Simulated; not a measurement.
Method: DFT PBE, scalar-relativistic, plane waves, PAW, and for the lanthanide a 4f-in-core norm-conserving potential. All cells share a 630 eV cutoff and Γ-centred k meshes spaced about 0.3 Å⁻¹ or finer (0.25 for metals, 2π included). No spin polarisation.

This relaxed Dy₂H cell comes from a structure search over trial cells.

```xyz
3
Lattice="3.6159 0.0000 0.0000 0.0000 3.6159 0.0000 0.0000 0.0000 5.2173" Properties=species:S:1:pos:R:3 pbc="T T T"
Dy    0.0000    1.8080    3.9910
Dy    1.8080    0.0000    1.2263
H     0.0000    0.0000    0.0000
```

Q: Does it survive phonon and random-displacement tests?

A: As far as tested, yes. The phonons on a 2×2×1 q mesh of the computed 3-atom cell show no imaginary mode. (Phonon run: 10×10×8 k mesh, Gaussian smearing of 0.10 eV.) After random moves of the atoms it relaxes back. The optical modes at Γ run from 94 to 1050 cm⁻¹, and the highest mode on the mesh lies at 1060 cm⁻¹. Dy is surrounded by 2 H at 2.18 Å and 12 Dy at 3.54–3.77 Å; around H lie 4 Dy at 2.18 Å. The phonon run warned that its eigensolver hadn't fully converged.

Phonons of metals hang on the k mesh and the smearing.

The lanthanide is trivalent by construction, without f bands, f moments or other valences.

Wall-clock times, where recorded: PBE cell relaxation (3 atoms), 2.9 min on one thread; PBE phonon run, 5.2 min on 3 threads. They ran on Intel Xeon Platinum 8259CL (Skylake/Cascade Lake). Each time covers all that its run computed. The hosts were shared, so the times are rough. The program was a development build.
